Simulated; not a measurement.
# AlBO3: from the start to rest

Aim: in AlBO3, a borrowed structure type, volume estimated, relax cell and atoms, then read levels, charges and fields where it ends.

All numbers below are computed with an electronic-structure code (DFT, PBEsol, no spin polarisation, plane waves, PAW).

Cell: a = 4.409 Å, b = 4.417 Å, c = 5.194 Å, α = 64.93°, β = 115.17°, γ = 120.02°. First neighbours, in Å of the first eight atoms: Al1: 6 O at 1.85 to 1.98; Al2: 6 O at 1.75 to 1.94; B3: 3 O at 1.32 to 1.48; B4: 3 O at 1.34 to 1.36; O5: 1 B at 1.48, 2 Al at 1.86 to 1.95; O6: 1 B at 1.32, 2 Al at 1.88 to 1.89; O7: 1 B at 1.42, 2 Al at 1.75 to 1.85; O8: 1 B at 1.35, 2 Al at 1.88 to 1.93.

Structure file:

```
Al B O
1.0
     4.40886   -0.00325   -0.00127
    -2.20724    3.82634   -0.00315
    -2.20667    1.27204    4.52667
Al B O
2 2 6
Direct
  0.98750 0.02332 0.98504
  0.48558 0.48178 0.50297
  0.24822 0.76658 0.71727
  0.71609 0.24940 0.22898
  0.91436 0.74975 0.73635
  0.21423 0.45014 0.72108
  0.56766 0.08905 0.72623
  0.02984 0.25087 0.24103
  0.72617 0.55835 0.23871
  0.42650 0.93315 0.24866
```

It starts from an earlier solution of the starting cell (checkpoint.read).

The structure above is the start of the run; the results belong to its end.

| quantity | value |
| --- | --- |
| moves | 5 |
| energy gained | 87.7 meV/atom |
| largest move | 0.13 Å (O7) |
| space group (0.01 Å), before / after | P1 / R-3c |
| cell | a = 4.475 Å, b = 4.475 Å, c = 5.257 Å, α = 64.81°, β = 115.19°, γ = 120.00° |
| volume | 7.94 Å³/atom (+4.0 %) |
| pressure at the end | 0.02 GPa |
| formation energy (elements from separate runs) | -2.79 eV/atom |
| gap (mesh) | 5.93 eV, indirect |
| least direct gap | 6.07 eV |

The volume grew by 4.0 %, and the largest move of an atom is 0.13 Å apart from the change of the cell; the energy fell by 87.7 meV per atom. Within 0.01 Å the space group went from P1 to R-3c. There is a gap of 5.93 eV, with the least direct gap at 6.07 eV; within 0.7 eV of the edges the states project mainly on O p (96 %) below and B p (67 %) and O p (16 %) above. Gaps from semilocal functionals tend to lie below the measured ones. Set against separate runs on the elements (Al fcc, alpha-rhombohedral (B12), O2 molecule), it forms at -2.79 eV per atom, a bound cell by that test.

Which input would start the first run of this session?

One input that does so (others would too):

Contents of input.yaml:

```yaml
crystal:
  lattice:
    - [4.40885719, -0.00324511, -0.00127476]
    - [-2.20723858, 3.82634019, -0.00314775]
    - [-2.20667347, 1.27204236, 4.52666686]
  atoms:
    - { symbol: Al, position: [0.987497, 0.023325, 0.985036] }
    - { symbol: Al, position: [0.485579, 0.481782, 0.502975] }
    - { symbol: B, position: [0.24822, 0.766581, 0.717267] }
    - { symbol: B, position: [0.716089, 0.249397, 0.22898] }
    - { symbol: O, position: [0.914357, 0.74975, 0.736351] }
    - { symbol: O, position: [0.214234, 0.450136, 0.721081] }
    - { symbol: O, position: [0.567663, 0.089049, 0.72623] }
    - { symbol: O, position: [0.029835, 0.250871, 0.241027] }
    - { symbol: O, position: [0.726169, 0.558346, 0.238714] }
    - { symbol: O, position: [0.426503, 0.933149, 0.248663] }
kpoints:
  mp_grid: { grid: [5, 5, 4], shift: [0.5, 0.5, 0.5] }
magnetization:
  spin_polarized: false
scf:
  occupations: { method: fermi_dirac }
  lower_state_search: "off"
hamiltonian:
  pseudopotentials: { kind: paw }
  xc: pbesol
basis:
  ecutwfc: 420
  fft_grid_basis: typed
relax:
  max_steps: 80
  cell: { p_target: 0.0 }
output:
  forces: true
  stress: true
  eigenvalues: true
  populations: true
  elf: true
  write_potential: true
  volumetric_format: npy
  dos:
    e_range: [-12, 8]
    de: 0.05
    projected: { site_lists: { Al: [Al], B: [B], O: [O] } }
  write_density: true
  bader: false
checkpoint:
  read: saved_state
```

Launch:

```sh
dft run input.yaml --threads 2 --pin off --max-ram 2560MiB --backend cpu --events-out ev --progress --plain --runs-dir out
```

Timing: the run behind this (10 atoms in its input) took 68 s (wall time) on 2 threads of Arm Neoverse V1, with a peak memory of 0.39 GiB. The host was shared, so the time is rough. The program was a development build.
